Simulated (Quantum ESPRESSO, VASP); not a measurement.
This is a calculation of Hf2Sb for VASP 6.6.1. The cell comes from a database or a generator and needn't be the stable form of this composition.

The input INCAR:

```
SYSTEM = Hf2Sb
  ALGO = Normal
  EDIFF = 1E-7
  ENCUT = 520
  GGA = PE
  ISIF = 2
  ISMEAR = -1
  LASPH = .TRUE.
  LCHARG = .TRUE.
  LELF = .TRUE.
  LREAL = .FALSE.
  LVHAR = .TRUE.
  LWAVE = .FALSE.
  NBANDS = 20
  NELM = 60
  PREC = Accurate
  SIGMA = 0.05
```

Contents of KPOINTS:

```
k-points
0
G
  6 6 9
  0 0 0
```

Contents of POSCAR:

```
Hf2Sb
1.0
    4.6447011200      0.0000000000      0.0000000000
    0.0000000000      4.6447011200      0.0000000000
    0.0000000000      0.0000000000      3.0627375600
Hf Sb
2 1
Direct
    0.5000000000      0.0000000000      0.5000000000
    0.0000000000      0.5000000000      0.5000000000
    0.0000000000      0.0000000000      0.0000000000
```

Potentials or basis: VASP PAW PBE potentials, release 64 (Hf_pv, Sb).

The run is started by

```sh
$ cat potpaw_PBE.64/Hf_pv/POTCAR potpaw_PBE.64/Sb/POTCAR > POTCAR
$ mpirun -np 1 vasp_std > vasp.out
```

Problem. Translate it to Quantum ESPRESSO 7.5. Potentials or basis there: SSSP 1.3 efficiency PBE, cutoff 816 eV.

Solution. As run (cutoffs and basis follow the program's own potentials, and thresholds, step limits or extra output files can differ):

File pw.in:

```
&CONTROL
  calculation = 'scf'
  prefix = 'pwscf'
  outdir = './tmp'
  pseudo_dir = './pseudo'
  tprnfor = .true.
  tstress = .true.
  disk_io = 'nowf'
/
&SYSTEM
  ibrav = 0
  nat = 3
  ntyp = 2
  ecutwfc = 60
  ecutrho = 440
  nbnd = 28
  occupations = 'smearing'
  smearing = 'fd'
  degauss = 0.00367493
/
&ELECTRONS
  conv_thr = 6d-10
  electron_maxstep = 120
  mixing_beta = 0.5
/
ATOMIC_SPECIES
Hf   178.4900 Hf-sp.oncvpsp.upf
Sb   121.7600 sb_pbe_v1.4.uspp.F.UPF
CELL_PARAMETERS angstrom
   4.6447011200    0.0000000000    0.0000000000
   0.0000000000    4.6447011200    0.0000000000
   0.0000000000    0.0000000000    3.0627375600
ATOMIC_POSITIONS crystal
Hf     0.5000000000    0.0000000000    0.5000000000
Hf     0.0000000000    0.5000000000    0.5000000000
Sb     0.0000000000    0.0000000000    0.0000000000
K_POINTS automatic
6 6 9 0 0 0
```

Potentials or basis: SSSP 1.3 efficiency PBE.

The run is started by

```console
$ OMP_NUM_THREADS=1 pw.x -in pw.in > pw.out
```

Both were run:

|  | VASP | Quantum ESPRESSO |
| --- | --- | --- |
| Pressure | 19.3 GPa | 19.8 GPa |

The potentials hold 25 and 39 valence electrons a cell.

The cell lies far from this level's equilibrium.

Pressure is positive in compression.

Wall times: PBE single point in Quantum ESPRESSO, 50 s on one thread. They ran on Intel Xeon 6975P-C (Granite Rapids). The hosts were shared with other jobs.
